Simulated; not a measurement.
All numbers below come from an electronic-structure code, DFT PBE, scalar-relativistic, plane waves, PAW. All cells share a 420 eV cutoff and Γ-centred k meshes spaced at most about 0.3 Å⁻¹ (about 0.25 or finer for metals, 2π included). Cells run with spin keep no moment; the others have no spin polarisation.

Each guess is relaxed in cell and atoms at zero pressure, on a coarse mesh first where it starts far from rest and then on a converged one. The steps can't lower the symmetry of the start, but it can rise. Energies are static (0 K, no zero-point motion).

Two unrelaxed guesses for BeZn4O:

A.

```xyz
6
Lattice="0.0000 3.4454 3.4454 3.4454 0.0000 3.4454 3.4454 3.4454 0.0000" Properties=species:S:1:pos:R:3 pbc="T T T"
Be    0.0000    0.0000    0.0000
Zn    4.3068    4.3068    2.5840
Zn    4.3068    2.5840    4.3068
Zn    2.5840    4.3068    4.3068
Zn    2.5840    2.5840    2.5840
O     5.1681    5.1681    5.1681
```

B.

```xyz
6
Lattice="3.9534 0.0000 0.0000 0.0000 3.9534 0.0000 0.0000 0.0000 5.4600" Properties=species:S:1:pos:R:3 pbc="T T T"
Be    1.9767    1.9767    0.0000
Zn    0.0000    1.9767    3.8270
Zn    1.9767    0.0000    1.6329
Zn    0.0000    1.9767    1.6329
Zn    1.9767    0.0000    3.8270
O     0.0000    0.0000    0.0000
```

**Question.** Where do they end, and which end is lower?

**Answer.** B ends lower, by 0.31 eV/atom. A: F-43m at 13.6 Å³/atom → F-43m at 14.1 Å³/atom; B: P4/mmm at 14.2 Å³/atom → P4/mmm at 13.8 Å³/atom. Counting Be or Zn atoms around O (for each partner element, those within 1.25 times its shortest distance or 1.15 times the sum of covalent radii, where it is the nearest in units of that sum or under 1.3; the shortest distance is added where it exceeds 1.18 times the sum of covalent radii), the end of A has O 12 from 2.9 Å and the end of B has O 8 from 2.5 Å. End of A. Conventional cell: a = 6.969 Å. Be is surrounded by 12 Zn at 2.89 Å and 4 O at 3.02 Å; Zn has 6 Zn at 2.46–2.47 Å, 3 Be at 2.89 Å and 3 O at 2.89 Å; around O lie 12 Zn at 2.89 Å and 4 Be at 3.02 Å (long against covalent radii, as for large ions). End of B. Conventional cell: a = 3.842 Å, c = 5.594 Å. Be has 8 Zn at 2.46 Å and 4 O at 2.72 Å; around Zn lie 2 Be at 2.46 Å, 2 O at 2.46 Å, 1 Zn at 2.52 Å, 4 Zn at 2.72 Å and 1 Zn at 3.08 Å; O has 8 Zn at 2.46 Å and 4 Be at 2.72 Å.

Ends held by symmetry can be saddle points. Neither end is the lowest form computed: that has space group P3m1 (No. 156) and lies 1.00 eV/atom below the better end. Even the lowest of the cells shown lies +0.14 eV/atom against the elements. Some structure types and database cells were kept out of the candidates from the start, so a known form may be missing.
